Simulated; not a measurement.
Method: DFT PBE, scalar-relativistic, plane waves, PAW. The screen uses 420 eV, coarse Γ-centred meshes (up to 0.6 Å⁻¹ on the start cell), Gaussian smearing of 0.2 eV, tolerances of 0.08 eV/Å and 0.8 GPa and 16 steps at most, with the symmetry of each start kept. No spin polarisation. Energies are free energies per atom, good to about 0.1 eV/atom between metallic cells, end volumes are rough, and groups of ends are read at 0.1 Å.

Two unrelaxed guesses for Al4C3:

Cell 1.

Space group Im-3m (No. 229). a = 6.239 Å, b = 6.239 Å, c = 6.239 Å, α = 90.00°, β = 90.00°, γ = 90.00°
```csv
atom,site,symmetry,x,y,z
Al,8c,.-3m,0.2500,0.2500,0.2500
C,6b,4/mm.m,0.5000,0.0000,0.0000
```

Cell 2.

Space group R-3m:H (No. 166). a = 5.233 Å, b = 5.233 Å, c = 14.271 Å, α = 90.00°, β = 90.00°, γ = 120.00°
| atom | site | symmetry | x | y | z |
| --- | --- | --- | --- | --- | --- |
| Al | 9d | .2/m | 0.1667 | 0.3333 | 0.8333 |
| Al | 3b | -3m | 0.6667 | 0.3333 | 0.8333 |
| C | 9e | .2/m | 0.5000 | 0.0000 | 0.0000 |

Q: Does the order of the two change on relaxation?

A: As given, cell 1 is lower by 0.37 eV/atom. Relaxed, cell 2 is lower by 0.76 eV/atom, so the order turns round. Cell 1 goes from Im-3m at 17.4 Å³/atom to Im-3m at 11.0 Å³/atom and gains 0.67 eV/atom. Cell 2 goes from R-3m at 16.1 Å³/atom to R-3m at 10.8 Å³/atom and gains 1.80 eV/atom. The closest pair in cell 1 goes from Al–C at 2.70 Å to Al–C at 2.32 Å. The closest pair in cell 2 goes from Al–Al and C–C at 2.62 Å to Al–C at 2.11 Å. At the end: counting C atoms around Al (those within 1.25 times the shortest such distance or 1.15 times the sum of covalent radii; a slash parts the counts of unlike sites), cell 1 has Al 6 and cell 2 has Al 4/6. The lowest end among all the guesses of this search lies 0.24 eV/atom under the better of the two.

Of two of the runs behind this (PBE cell relaxation; inputs of 7 atoms), the shorter took 21 s of wall time and the longer 72 s, on one thread of Intel Xeon at 2.7 GHz. Launch command: `dft run input.yaml --threads 1 --pin off --max-ram 2560MiB --backend cpu --events-out ev --progress --plain --runs-dir out`. The hosts were shared with other jobs. The program was a development build.
